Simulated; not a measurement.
Computed properties of NiO₂ (1T monolayer)

All numbers come from an electronic-structure code. All values are calculated for a non-magnetic cell, which may be hypothetical.

NiO₂ as a 1T monolayer, relaxed with r2SCAN. The sheet's in-plane cell has a = 2.774 Å, b = 2.774 Å (γ = 120.0°), and its outermost atoms lie 1.88 Å apart along the normal. Around Ni lie 6 O at 1.86 Å; around O lie 3 Ni at 1.86 Å.

```xyz
3
Lattice="2.7735 0.0000 0.0000 -1.3868 2.4019 0.0000 0.0000 0.0000 28.1521" Properties=species:S:1:pos:R:3 pbc="T T F"
Ni    0.0000    0.0000    9.0000
O     0.0000    1.6013    9.9405
O     1.3868    0.8006    8.0595
```
Two periodic directions, a and b.

Relaxed lattice by functional, symmetry kept:

| functional | k mesh | a (Å) | thickness (Å) |
| --- | --- | --- | --- |
| PBE | 12×12×1 | 2.820 | 1.88 |
| r2SCAN | 12×12×1 | 2.774 | 1.88 |
| PBEsol | 12×12×1 | 2.783 | 1.87 |
| LDA | 12×12×1 | 2.757 | 1.84 |
| HSE06 | 6×6×1 | 2.759 | 1.86 |

Band edges at fixed r2SCAN geometry:
```csv
level,k mesh,gap (eV),kind,edges,least direct gap (eV)
LDA,12×12×1,1.25,indirect,"(-0.130, 1/8, 0) → Γ–M (0.53)",1.48
r2SCAN,12×12×1,1.84,indirect,"(-0.130, 1/8, 0) → Γ–M (0.53)",2.08
HSE06,9×9×1,3.26,indirect,Γ–M (0.44) → Γ–M (0.53),3.29
PBE0,9×9×1,4.00,indirect,Γ–M (0.44) → Γ–M (0.53),4.03
Hartree-Fock,9×9×1,11.59,indirect,Γ → Γ–M (0.53),11.95
```
Wave cutoffs: 420 eV, 500 eV (r2SCAN).
Points off the special ones are mesh points or PBE's searched band edges, reused at the other levels. PBE's own run along the path (1.39 eV) came before the search for the edges and missed one, so it isn't listed. Set aside, since their points miss a band edge that the other levels read or their mesh is too coarse: LC-ωPBE.

HSE06 gives an indirect gap of 3.26 eV, from Γ–M (0.44 of the way from Γ) to Γ–M (0.53 of the way from Γ); the least direct gap is 3.29 eV at Γ–M (0.50 of the way from Γ).

Direct and least gap lie within 0.04 eV at some levels, so the kind of gap isn't settled.

Coordinates of k points refer to the reciprocal vectors of the primitive cell of the runs.

The meshes of the hybrids are coarse, so their gaps aren't converged to the digits shown.

Run times: 11 timed runs behind this (inputs of 3 atoms) took 3 to 67 s of wall time each (median 13 s), on 2 threads of AMD EPYC 7R13 (Zen 3), plus one NVIDIA H100 GPU for 8 of the runs. For example: LDA single point, 3 s on 2 threads; r2SCAN single point, 8.7 s on 2 threads; r2SCAN relaxation, 13 s on one NVIDIA H100 GPU, with 2 threads; LDA relaxation, 13 s on one NVIDIA H100 GPU, with 2 threads; PBE0 single point, 36 s on one NVIDIA H100 GPU, with 2 threads; HSE06 relaxation, 67 s on one NVIDIA H100 GPU, with 2 threads. The times give a sense of scale, and aren't a controlled comparison. The hosts were shared with other jobs. The program was a development build.
